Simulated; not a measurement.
Computed with DFT PBE, scalar-relativistic, plane waves, PAW. Cutoff 420 eV, Γ-centred meshes of about 0.25 Å⁻¹ or finer for metals and 0.3 Å⁻¹ for insulators (2π included), Gaussian smearing. These runs have no spin polarisation.

These are static total energies at zero pressure.

Two relaxed structures of Al₂O₅:

A. Space group Pmmn (No. 59), orthorhombic, a = 3.757 Å, b = 11.435 Å, c = 3.724 Å. Al has 1 O at 1.69 Å, 4 O at 1.89–1.97 Å and 1 O at 2.18 Å; around O on a site of symmetry m lie 1 O at 1.52 Å and 2 Al at 1.89–1.91 Å; O on a site of symmetry mm2 has 2 Al at 1.69 Å; O on a second site of symmetry m has 1 O at 1.52 Å, 2 Al at 1.97 Å and 1 Al at 2.18 Å.

B. Space group C2/m (No. 12), monoclinic, a = 11.788 Å, b = 3.050 Å, c = 3.742 Å, β = 91.6°. Around Al lie 1 O at 1.69 Å, 2 O at 1.91 Å and 3 O at 2.04–2.09 Å; O on a site of symmetry 2/m has 2 Al at 1.69 Å; around O on a site of symmetry m lie 1 O at 1.47 Å and 2 Al at 1.91 Å; around O on a second site of symmetry m lie 1 O at 1.47 Å and 3 Al at 2.04–2.09 Å.

Task: Which would you expect to be lower, and how large is the difference?

Result: A is lower, by 18 meV/atom. A has space group Pmmn (No. 59), 11.4 Å³/atom and a gap of 2.88 eV on its mesh; B has space group C2/m (No. 12), 9.6 Å³/atom and a gap of 1.44 eV. Counting O atoms around Al (those within 1.25 times the shortest such distance or 1.15 times the sum of covalent radii, 1.27 where that leaves under three; a plus sign parts nearer from farther groups), A has Al 1+4 and B has Al 1+5. A and B both hold O–O pairs. The lower one is the more open, so pressure narrows the difference. Both come from trial cells of a structure search, whose lowest cell (P1, 12.9 Å³/atom) lies 0.31 eV/atom below the lower of the two.

Kohn–Sham gaps at this level usually fall short of measured ones. Cells relaxed within their symmetry can be saddle points. Some candidate types were left out of the draw beforehand, so a known form may be missing.

Time and hardware: 3 of the runs behind this (PBE cell relaxation; inputs of 7 to 21 atoms) needed 74 s to 6.2 min of wall time each, on 1 to 4 threads of Intel Xeon 6975P-C (Granite Rapids). Launch command of the longest: `dft run input.yaml --threads 4 --pin off --max-ram 10240MiB --backend cpu --events-out ev --progress --plain --runs-dir out`. The hosts were shared, and the program was a development build.
